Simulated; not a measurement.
An input:

```yaml
crystal:
  lattice:
    - [-3.0557822185, 3.0835688212, 1.6308119807]
    - [3.0835688212, -3.0557822185, 1.6308119807]
    - [3.0381093431, 3.0381093431, -1.5799207669]
  atoms:
    - { symbol: Bi, position: [6.69573e-05, 0.9999330427, 1.0] }
    - { symbol: Bi, position: [0.7499330427, 0.2500669573, 0.5] }
hamiltonian:
  xc: revpbe
  pseudopotentials:
    kind: paw
    paw:
      Bi: "pseudopotentials/Bi.paw"
basis:
  ecutwfc: 420
  fft_grid_basis: typed
kpoints:
  mp_grid: { grid: [12, 12, 8], shift: [0, 0, 0] }
magnetization:
  spin_polarized: false
scf:
  occupations: { method: fermi_dirac, width: 0.1 }
  lower_state_search: "off"
output:
  stress: true
```

and its output:

```
Engine: dft, aarch64-unknown-linux-gnu
Pseudopotentials: kind: paw
Pseudopotential: Bi, paw, valence charge 15, recommended cutoff 420 eV (normal) 
Functional definition: revPBE
  parameter kappa = 1.245
  parameter beta = 0.06672455060314922
  exchange = pbe_x(kappa = kappa, mu = beta*pi^2/3)
  correlation = pbe_c(beta = beta)
Crystal: 2 atoms, lattice volume = 61.105 Å³
Basis set: ecut = 420 eV, 1207 PW (Γ)
Bands: 19, of which v1, the nominal top of the filled ones, is band 15 counted from 1 (14 counted from 0)
Symmetry: 4 space group operations
Space group: C2/c (ITA 15), of the structure as read, at distance tolerance 3.9e-5 Å
k-points: 320 of 1152
Non-local potential: Bi, projectors of the file, l = 0: 2, l = 1: 2, l = 2: 2, l = 3: 2
PAW form: soft (Blöchl's): semilocal exchange-correlation on the pseudo side does not see the compensation charge
PAW frozen core: Bi, regenerated for the run's functional, and the local potential with it (the file was generated under x = pbe(κ = 0.804, μ = 0.2195149727645171), c = pbe(β = 0.06672455060314922))
PAW one-centre angular grid: Bi, 590 points (default); XC on 64 Gauss nodes
Initial density: superposition of atomic densities (neutral atoms: chi_scale 0, normalization atom), corrected by the library's trained network
Initial wavefunctions: pseudopotential atomic-orbital guess
Functional: x = revpbe(κ = 1.245, μ = 0.2195149727645171), c = pbe(β = 0.06672455060314922)
SCF iter   1: F=—  HF=-24815.011236 eV  |F-HF|=—  |Δ(HF+E_count)|=         —  Δρ=1.56e-3  dr2=1.40e-3  ethr=1.77e-3  ⟨swp⟩=5.8  Hψ=28533  notcnv=0
SCF iter   2: F=—  HF=-24815.010112 eV  |F-HF|=—  |Δ(HF+E_count)|=   1.12e-3  Δρ=7.02e-4  dr2=3.31e-4  ethr=4.68e-6  ⟨swp⟩=2.3  Hψ=13575  notcnv=0
SCF iter   3: F=—  HF=-24815.010112 eV  |F-HF|=—  |Δ(HF+E_count)|=   4.52e-7  Δρ=2.85e-4  dr2=6.28e-5  ethr=1.10e-6  ⟨swp⟩=2.1  Hψ=7032  notcnv=0
SCF iter   4: F=—  HF=-24815.010104 eV  |F-HF|=—  |Δ(HF+E_count)|=   8.16e-6  Δρ=4.09e-5  dr2=8.25e-7  ethr=2.09e-7  ⟨swp⟩=3.0  Hψ=11135  notcnv=0
iter 5 did not close the SCF: its close was put off for the readings that it lacked (scf_convergence_deferred on its scf_iter line)
SCF iter   5: F=-24815.010104 eV  HF=-24815.010104 eV  |F-HF|=2.23e-8  |Δ(HF+E_count)|=   4.88e-7  Δρ=6.95e-6  dr2=3.47e-8  ethr=2.75e-9  ⟨swp⟩=2.0  Hψ=7762  notcnv=0
SCF iter   6: F=-24815.010104 eV  HF=-24815.010104 eV  |F-HF|=1.18e-9  |Δ(HF+E_count)|=   2.57e-8  Δρ=1.85e-6  dr2=1.97e-9  ethr=1.16e-10  ⟨swp⟩=3.0  Hψ=23781  notcnv=0
SCF 1 converged in 6 iterations: F = -24815.010104 eV  dr2 = 1.97e-9
SCF converged after 6 iterations
Free energy (F): -24815.010104 eV
Harris-Foulkes:  -24815.010104 eV  (|F-HF|=1.18e-9)
Internal energy: -24814.974390 eV  (E = F + TS)
E sigma→0 (E₀):  -24814.992247 eV
Entropy (-TS):   -0.035715 eV (-17.857 meV/atom)
Fermi energy:    12.104390 eV
--- Per-component energies (eV) ---
  E_band       = -155.089686
  E_kinetic    = 606.867426
  E_local      = -2833.679364  (includes V_loc(G=0)·N_el)
  E_nonlocal   = 1119.323645
  E_hartree    = 906.751110
  E_xc         = -304.206015
  E_vxc        = -290.124319  (∫ρ·V_xc dr)
  E_paw        = -21348.169297  (= ΣΔE_a)
  E_vpaw       = -570.978095  (= ΣTr[D̂ρ^β])
  E_aug_tail   = -0.000836  (compensation charges beyond the density's cutoff)
  E_ewald      = -2961.943169
  E_core_change = 0.082111  (= ΣΔE_core)
  E_smearing   = -0.035715  (= −TS)
  E_closure    = 0.000000  (closes the sum)
  Σ components = -24815.010104   (vs F -24815.010104, Δ=0.00e0)
--- Stress (GPa, compression-positive) ---
        7.827383       0.186682      -0.139889
        0.186682       7.827383      -0.139889
       -0.139889      -0.139889       7.902253
  P = ⅓ Tr σ = 7.8523 GPa (78.523 kbar)
```

Command:

```sh
dft run input.yaml --threads 2 --pin off --max-ram 5120MiB --backend cpu --events-out ev --progress --plain --runs-dir out
```

On 2 threads of Arm Neoverse V2 (shared host) this took about 6.6 s of wall time and 13 s of CPU time.
